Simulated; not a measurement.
Computed with DFT PBE, scalar-relativistic, plane waves, PAW. All cells share a 420 eV cutoff and Γ-centred k meshes spaced about 0.3 Å⁻¹ or finer (0.25 for metals, 2π included). No spin polarisation.

Temperature and zero-point effects are left out.

Two relaxed structures of Ba₂TeMo₂:

A.

Space group Cmmm (No. 65). a = 3.981 Å, b = 14.657 Å, c = 5.150 Å, α = 90.00°, β = 90.00°, γ = 90.00°
```csv
atom,site,symmetry,x,y,z
Ba,4j,m2m,0.0000,0.6313,0.5000
Te,2a,mmm,0.0000,0.0000,0.0000
Mo,4i,m2m,0.0000,0.7998,0.0000
```

B.

Space group P-3m1 (No. 164). a = 4.227 Å, b = 4.227 Å, c = 10.807 Å, α = 90.00°, β = 90.00°, γ = 120.00°
| atom | site | symmetry | x | y | z |
| --- | --- | --- | --- | --- | --- |
| Ba | 2d | 3m. | 0.3333 | 0.6667 | 0.2149 |
| Te | 1a | -3m. | 0.0000 | 0.0000 | 0.0000 |
| Mo | 2d | 3m. | 0.3333 | 0.6667 | 0.5373 |

Problem. Which form is favoured at zero pressure, and by what margin per atom?

Solution. A is lower, by 96 meV/atom. A has space group Cmmm (No. 65), 30.1 Å³/atom and no gap on its mesh; B has space group P-3m1 (No. 164), 33.4 Å³/atom and no gap. Counting Ba or Mo atoms around Te (for each partner element, those within 1.25 times its shortest distance or 1.15 times the sum of covalent radii, where it is the nearest in units of that sum or under 1.3), A has Te 10 and B has Te 6. The denser one is the lower, and pressure would at first widen the difference. Even the lower one lies +0.13 eV/atom against the reference forms of the elements (uncorrected), so neither is stable at this level. In A, Ba is surrounded by 6 Mo at 3.41–3.57 Å, 4 Te at 3.78 Å and 5 Ba at 3.85–4.01 Å; Te is surrounded by 2 Mo at 2.93 Å and 8 Ba at 3.78 Å; around Mo lie 2 Mo at 2.47 Å, 1 Te at 2.93 Å and 6 Ba at 3.41–3.57 Å. In B, around Ba lie 3 Te at 3.37 Å, 4 Mo at 3.48–3.62 Å and 6 Ba at 4.23 Å; around Te lie 6 Ba at 3.37 Å and 6 Te at 4.23 Å; Mo is surrounded by 3 Mo at 2.57 Å and 4 Ba at 3.48–3.62 Å. Both come from trial cells of a structure search, whose lowest cell (I4/mmm, 28.8 Å³/atom) lies 66 meV/atom below the lower of the two.

These runs have no spin–orbit coupling, which can matter for Te. Trial moments fell under 0.15 μB along the way in Cmmm and P-3m1; another start might hold them. Cells relaxed within their symmetry can be saddle points. Some types were kept out of the candidates beforehand, so the set may lack a known form.

Wall time of the runs with 5 atoms in the input, where recorded: PBE single point (2 runs), 24 to 40 s each; PBE cell relaxation (3 runs), 1.9 to 5.9 min each. They ran on one thread of Arm Neoverse V1. Launch command: `dft run input.yaml --threads 1 --pin off --max-ram 2560MiB --backend cpu --events-out ev --progress --plain --runs-dir out`. Each time covers all that its run computed. The hosts were shared, so the times are rough. The program was a development build.
